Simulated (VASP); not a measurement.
# From an unnamed-code input to VASP: BaO (rocksalt)

Unnamed-code input

```yaml
crystal:
  lattice:
    - [0.0, 2.7719426816, 2.7719426816]
    - [2.7719426816, 0.0, 2.7719426816]
    - [2.7719426816, 2.7719426816, 0.0]
  atoms:
    - { symbol: Ba, position: [0.0, 0.0, 0.0] }
    - { symbol: O, position: [0.5, 0.5, 0.5] }
kpoints:
  mp_grid: { grid: [8, 8, 8] }
  band_path:
    path:
      - [0.0, 0.0, 0.0]
      - [0.5, 0.0, 0.5]
      - [0.625, 0.25, 0.625]
      - [0.375, 0.375, 0.75]
      - [0.5, 0.5, 0.5]
      - [0.5, 0.25, 0.75]
      - [0.0, 0.5, 0.5]
    npoints: 1
hamiltonian:
  xc: r2scan
scf:
  occupations: { method: fixed }
  n_extra_bands: 4
output:
  forces: true
  stress: true
  eigenvalues: true
  write_density: true
  write_potential: true
  elf: true
  volumetric_format: npy
```

Task: Translate this input to VASP.

Result: 

INCAR

```
LCHARG = .FALSE.
NELM = 120
NSW = 0
SIGMA = 0.01
LASPH = .TRUE.
EDIFF = 1E-7
ISIF = 2
LREAL = .FALSE.
IBRION = -1
ALGO = Normal
LWAVE = .FALSE.
METAGGA = R2SCAN
NBANDS = 15
ISMEAR = 0
PREC = Accurate
ENCUT = 520
```

KPOINTS

```
KPOINTS created by Atomic Simulation Environment
0
Gamma
8 8 8
0 0 0
```

KPOINTS_OPT

```
special points
7
Reciprocal
0.0000000000 0.0000000000 0.0000000000 1
0.5000000000 0.0000000000 0.5000000000 1
0.6250000000 0.2500000000 0.6250000000 1
0.3750000000 0.3750000000 0.7500000000 1
0.5000000000 0.5000000000 0.5000000000 1
0.5000000000 0.2500000000 0.7500000000 1
0.0000000000 0.5000000000 0.5000000000 1
```

POSCAR

```
Ba O
 1.0000000000000000
    -0.0000000000000000    2.7719426815501929    2.7719426815501929
     2.7719426815501929    0.0000000000000000    2.7719426815501929
     2.7719426815501929    2.7719426815501929    0.0000000000000000
 Ba  O
   1   1
Cartesian
 -0.0000000000000000  0.0000000000000000  0.0000000000000000
  2.7719426815501929  2.7719426815501929  2.7719426815501929
```

VASP ran with the recommended PBE PAW datasets (16 valence electrons in the cell). Other inputs would serve too.

```json
{"": "gap between bands v and c", "unnamed code": "2.38 eV", "VASP": "2.32 eV"}
{"": "least direct gap", "unnamed code": "2.38 eV", "VASP": "2.32 eV"}
{"": "pressure", "unnamed code": "0.0 GPa", "VASP": "1.7 GPa"}
```

Datasets and cutoffs are each program's own. VASP's cell holds 16 valence electrons and the unnamed code's 16. The unnamed code's stress includes a Pulay correction; VASP's doesn't.

Run time: a run of the r2SCAN single point behind this (2 atoms in its input) took 71 s of wall time on one MPI rank of Intel Xeon Platinum 8488C. Launch command: `mpirun -np 1 vasp_std`. The host was shared with other jobs.
